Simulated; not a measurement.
Method: DFT PBE, scalar-relativistic, plane waves, PAW. Several structures of CaPtS₃ were relaxed, and the powder pattern of one of them was computed from 10° to 70° in 2θ (λ = 1.5406 Å; lines under 1 % are left out).

Cu Kα1 powder pattern (kinematic, no thermal factors).
| 2θ (°) | relative intensity |
| --- | --- |
| 15.52 | 55 |
| 19.95 | 70 |
| 25.37 | 100 |
| 28.35 | 36 |
| 31.34 | 21 |
| 32.48 | 12 |
| 37.43 | 28 |
| 40.53 | 37 |
| 42.77 | 38 |
| 43.65 | 17 |
| 45.57 | 17 |
| 47.80 | 2 |
| 48.42 | 36 |
| 52.11 | 20 |
| 52.29 | 18 |
| 56.35 | 17 |
| 56.51 | 13 |
| 58.66 | 12 |
| 61.08 | 7 |
| 62.60 | 3 |
| 64.42 | 3 |
| 64.93 | 7 |
| 66.41 | 7 |
| 68.02 | 9 |
| 68.17 | 16 |
| 68.67 | 3 |
| 69.12 | 4 |

Problem. Which structure gives it?
A.

```cif
data_structure
_symmetry_space_group_name_H-M 'Pm-3m'
_symmetry_Int_Tables_number 221
_cell_length_a 4.7686
_cell_length_b 4.7686
_cell_length_c 4.7686
_cell_angle_alpha 90.000
_cell_angle_beta 90.000
_cell_angle_gamma 90.000
_cell_volume 108.44
loop_
_atom_site_label
_atom_site_type_symbol
_atom_site_symmetry_multiplicity
_atom_site_Wyckoff_symbol
_atom_site_fract_x
_atom_site_fract_y
_atom_site_fract_z
_atom_site_occupancy
Ca1 Ca 1 b 0.50000 0.50000 0.50000 1
Pt1 Pt 1 a 0.00000 0.00000 0.00000 1
S1 S 3 d 0.50000 0.00000 0.00000 1
```

B.

```cif
data_structure
_symmetry_space_group_name_H-M 'R-3c:H'
_symmetry_Int_Tables_number 167
_cell_length_a 7.0187
_cell_length_b 7.0187
_cell_length_c 13.7539
_cell_angle_alpha 90.000
_cell_angle_beta 90.000
_cell_angle_gamma 120.000
_cell_volume 586.77
loop_
_atom_site_label
_atom_site_type_symbol
_atom_site_symmetry_multiplicity
_atom_site_Wyckoff_symbol
_atom_site_fract_x
_atom_site_fract_y
_atom_site_fract_z
_atom_site_occupancy
Ca1 Ca 6 a 0.33333 0.66667 0.41667 1
Pt1 Pt 6 b 0.33333 0.66667 0.16667 1
S1 S 18 e 0.60669 0.60669 0.25000 1
```

C.

```cif
data_structure
_symmetry_space_group_name_H-M 'P4mm'
_symmetry_Int_Tables_number 99
_cell_length_a 4.4479
_cell_length_b 4.4479
_cell_length_c 5.7037
_cell_angle_alpha 90.000
_cell_angle_beta 90.000
_cell_angle_gamma 90.000
_cell_volume 112.84
loop_
_atom_site_label
_atom_site_type_symbol
_atom_site_symmetry_multiplicity
_atom_site_Wyckoff_symbol
_atom_site_fract_x
_atom_site_fract_y
_atom_site_fract_z
_atom_site_occupancy
Ca1 Ca 1 b 0.50000 0.50000 0.38727 1
Pt1 Pt 1 a 0.00000 0.00000 0.93246 1
S1 S 2 c 0.00000 0.50000 0.06373 1
S2 S 1 a 0.00000 0.00000 0.52177 1
```

Solution. C. Its strongest line, at 2θ = 25.37°, has d = λ/(2 sin θ) = 3.507 Å and is the (1 0 1) reflection of the conventional P4mm cell with a = 4.448 Å, c = 5.704 Å. The others have their strongest lines at 26.4° (A); 19.5° (B).

The cells needn't be stable.
